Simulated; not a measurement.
The elements of this relaxed trial crystal are hidden behind letters.

```
lattice vectors (Å)
   2.9423    0.0000    0.0000
  -1.4711    2.5481    0.0000
   0.0000    0.0000   13.0999
fractional positions
X 0.3333 0.6667 0.4190
X 0.6667 0.3333 0.5810
X 0.6667 0.3333 0.8980
X 0.3333 0.6667 0.1020
X 0.6667 0.3333 0.2594
X 0.3333 0.6667 0.7406
Z 0.0000 0.0000 0.0000
```

Method: DFT PBE, scalar-relativistic, plane waves, PAW. Settings of the last relaxation (7-atom cell): 420 eV, 12×12×4 k points, Gaussian smearing of 0.10 eV, no spin polarisation.

```
Space group                                : P-3m1 (No. 164)
Conventional cell                          : a = 2.942 Å, c = 13.100 Å
Volume per atom                            : 14.03 Å³
Density                                    : 6.90 g/cm³
Energy over the elements                   : −0.27 eV/atom
Gap on the 12×12×4 mesh of the 7-atom cell : 0 eV (a metal)
```

Energies are uncorrected and count from the elements' standard states at the same level.

Question: X is a d-block element of period 4 and Z is a p-block element of period 2. Which elements are they?

Answer: X = Zn, Z = O, so the formula is Zn6O. Density times volume gives a mean mass of 6.90 × 14.03/1.6605 = 58.3 u per atom, and this set has 58.3 u. Among the elements that the hints allow, noble gases aside, only these give it. Zn on its first site is surrounded by 6 Zn at 2.69–2.72 Å and 6 Zn at 2.94 Å; around Zn on its second site lie 3 O at 2.16 Å, 3 Zn at 2.67 Å and 6 Zn at 2.94 Å; around O lie 6 Zn at 2.16 Å; 1 more site not described.

A structure relaxed within its symmetry needn't be a true minimum. Another cell of the same search, in P3m1, lies 13 meV/atom lower, so this cell isn't the stable form at this level.

Wall times with 7 atoms in the input, where recorded: PBE single point (2 runs), 21 s each; PBE cell relaxation (3 runs), 29 s to 3.9 min each. They ran on one thread of Arm Neoverse V2. Launch command: `dft run input.yaml --threads 1 --pin off --max-ram 2560MiB --backend cpu --events-out ev --progress --plain --runs-dir out`. Each time covers all that its run computed. The hosts were shared with other jobs. The program was a development build.
